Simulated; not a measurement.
# Is this Be2B structure a true minimum?

The cell was relaxed from a distorted copy of a database structure.

These are results of an electronic-structure code, DFT PBE, scalar-relativistic, plane waves, PAW, not measurements. Settings: cutoff 420 eV, Γ-centred mesh 18×18×18 on the computed 3-atom cell, Gaussian smearing of 0.10 eV; no spin polarisation.

The cell below (3 atoms, space group Fm-3m (No. 225)) is relaxed within its symmetry.

```xyz
3
Lattice="0.0000 2.2844 2.2844 2.2844 0.0000 2.2844 2.2844 2.2844 0.0000" Properties=species:S:1:pos:R:3 pbc="T T T"
Be    1.1422    1.1422    1.1422
Be    3.4266    3.4266    3.4266
B     0.0000    0.0000    0.0000
```

For the test a repeat of it with 6 atoms (edges 3.23, 3.23, 5.60 Å) was strained at random (σ = 1.5 % a component), the atoms were moved at random (σ = 0.10 Å), and all was relaxed again on a coarse 8×8×8 mesh (in the run’s order of axes) with 0.20 eV smearing, with no symmetry imposed.

The cell is a metal run without spin; a magnetic state may lie lower.

Question: Does it come back?

Answer: It returns, within 1 meV/atom of the unmoved cell on that mesh and with the same symmetry when read at 0.1 Å (R-3m at 0.01 Å, so small strains and shifts remain). No instability shows in this cell; modes of other wave vectors, which need another repeat, aren't tested.

Wall-clock times, where recorded: PBE single point (6 atoms), 5.5 s; PBE cell relaxation (2 runs, 3 to 6 atoms), 13 s to 3 min each. They ran on one thread of Intel Xeon at 2.5 GHz (Skylake/Cascade Lake). Each time covers all that its run computed. The hosts were shared with other jobs. The program was a development build.
